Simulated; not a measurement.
**CBr3: reading a single point**

```
CELL_PARAMETERS angstrom
6.41739 0.00000 0.00000
-3.20869 5.55762 0.00000
0.00000 0.00000 6.87620
ATOMIC_POSITIONS crystal
Br 0.33330 0.00000 0.25000
Br 0.33330 0.33330 0.75000
Br 0.00000 0.33330 0.25000
Br 0.66670 0.00000 0.75000
Br 0.66670 0.66670 0.25000
Br 0.00000 0.66670 0.75000
C 0.33330 0.66670 0.25000
C 0.66660 0.33330 0.75000
```

Method: r2SCAN, no spin polarisation; PAW, plane waves to 500 eV, 6×6×5 Γ-centred mesh, fermi-dirac occupations (width 0.1 eV), atoms fixed.

Problem. What does the stress say?

Solution. The pressure is -5.4 GPa (compression positive), so with the atoms held at these fractions the cell would first shrink; the forces are large, so a full relaxation may end otherwise. The principal stresses -8.3, -8.3, 0.3 GPa differ, so its shape would change too.

Problem. Is it stable against the elements?

Solution. 1.01 eV an atom against the elements' usual phases (free molecules for gases, crystals otherwise, with no correction for O₂ or N₂), so at this geometry it isn't bound against them. Relaxing would lower it.

Problem. Which atom feels the largest force, and which way?

Solution. The largest is on Br2 (and as large on other atoms): 2.01 eV/Å, components (2.01, -0.01, 0.00). It makes 0° with the line to a nearest neighbour, C8 at 2.14 Å, pointing towards it.

Problem. What happens at the Fermi level?

Solution. It is a metal, with about 10 states/eV a cell as the mean within 0.25 eV of the Fermi level, mostly Br p (62 %), C p (18 %) and C s (18 %).

Origin: a known structure type with other elements, at an estimated volume, so it need not be a known compound. Caveats: many states at the Fermi level without spin polarisation, so a magnetic state may lie lower; the Fermi level lies in a narrow band between gaps, which spin or distortion may split; atoms or cell far from equilibrium.

Time and hardware: the run behind this (8 atoms in its input) took 2.1 min on one thread (processor not recorded). The program was a development build.
